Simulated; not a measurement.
An input for a plane-wave PAW code:

```yaml
crystal:
  lattice:
    - [5.0331204163, 0.0, 0.0]
    - [0.0, 5.0331204163, 0.0]
    - [0.0, 0.0, 5.0331204163]
  atoms:
    - { symbol: Th, position: [0.0, 0.0, 0.0] }
    - { symbol: In, position: [0.0, 0.5, 0.5] }
    - { symbol: In, position: [0.5, 0.5, 0.0] }
    - { symbol: In, position: [0.5, 0.0, 0.5] }
basis:
  ecutwfc: 420
  ecutrho_ratio: 4
kpoints:
  mp_grid: { grid: [4, 4, 4] }
hamiltonian:
  xc: pbe
scf:
  occupations: { method: gaussian, width: 0.05 }
output:
  forces: true
  stress: true
  eigenvalues: true
```

Launched as:
```sh
dft run input.yaml --threads 4 --pin off --max-ram 8192MiB --backend cpu --events-out ev --progress --plain --runs-dir out
```

The start was a prototype's sites filled with these elements; the Crystallography Open Database holds the compound in this structure.

Question: What will the run give?

Answer: Pressure -7.4 GPa, gap on the mesh zero (metallic) (PBE, scalar-relativistic).

Output, machine lines left out:

```
Pseudopotentials: kind: paw
Pseudopotential: Th, paw, valence charge 12, recommended cutoff 420 eV (normal), Th.paw
Pseudopotential: In, paw, valence charge 13, recommended cutoff 420 eV (normal), In.paw
Crystal: 4 atoms, lattice volume = 127.501 Å³
Basis set: ecut = 420 eV, 2517 PW (Γ), exchange–correlation on 72×72×72 points (8 copies of the dense FFT grid, shifted against one another)
Bands: 31, of which v1, the nominal top of the filled ones, is band 26 counted from 1 (25 counted from 0)
Symmetry: 48 space group operations
Space group: Pm-3m (ITA 221), of the structure as read, at distance tolerance 5.0e-5 Å
k-points: 10 of 64
Initial density: superposition of atomic densities (neutral atoms: chi_scale 0, normalization atom), corrected by the library's trained network
Initial wavefunctions: pseudopotential atomic-orbital guess
Functional: x = pbe(κ = 0.804, μ = 0.21951), c = pbe(β = 0.06672)
```

```
SCF iter   1: F=—  HF=-30028.028632 eV  |F-HF|=—  |Δ(HF+E_count)|=         —  Δρ=1.63e-3  dr2=1.56e-3
SCF iter   2: F=—  HF=-30028.027632 eV  |F-HF|=—  |Δ(HF+E_count)|=   1.00e-3  Δρ=9.00e-4  dr2=5.62e-4
SCF iter   3: F=—  HF=-30028.028184 eV  |F-HF|=—  |Δ(HF+E_count)|=   5.51e-4  Δρ=2.72e-4  dr2=8.76e-5
SCF iter   4: F=—  HF=-30028.028185 eV  |F-HF|=—  |Δ(HF+E_count)|=   1.19e-6  Δρ=1.00e-4  dr2=1.58e-5
SCF iter   5: F=—  HF=-30028.028186 eV  |F-HF|=—  |Δ(HF+E_count)|=   1.53e-6  Δρ=3.30e-5  dr2=1.28e-6
SCF iter   6: F=—  HF=-30028.028187 eV  |F-HF|=—  |Δ(HF+E_count)|=   6.06e-7  Δρ=1.06e-5  dr2=1.23e-7
SCF iter   7: F=-30028.028187 eV  HF=-30028.028187 eV  |F-HF|=2.40e-9  |Δ(HF+E_count)|=   2.06e-8  Δρ=2.32e-6  dr2=8.89e-9
```

```
SCF 1 converged in 7 iterations: F = -30028.028187 eV  dr2 = 8.89e-9
SCF converged after 7 iterations
Free energy (F): -30028.028187 eV
E sigma→0 (E₀):  -30028.020828 eV
Entropy (-TS):   -0.014717 eV (-3.679 meV/atom)
Fermi energy:    9.805793 eV
--- Forces (eV/Å), atoms counted from 1 ---
  atom   1  Th     0.00000000     0.00000000     0.00000000
  atom   2  In     0.00000000     0.00000000     0.00000000
  atom   3  In     0.00000000     0.00000000     0.00000000
  atom   4  In     0.00000000     0.00000000     0.00000000
--- Stress (GPa, compression-positive) ---
       -7.436967       0.000000       0.000000
        0.000000      -7.436967       0.000000
        0.000000       0.000000      -7.436967
  P = ⅓ Tr σ = -7.4370 GPa (-74.370 kbar)
```

It ran for 1.5 s on 4 threads of Intel(R) Xeon(R) Platinum 8259CL CPU @ 2.50GHz (Skylake/Cascade Lake), on a shared host, peak memory 0.52 GiB.

Absolute energies hang on the potentials; compare differences alone.

Spin–orbit coupling, which matters for such heavy elements, is left out. The k-mesh is coarse, so small energy differences aren't converged.
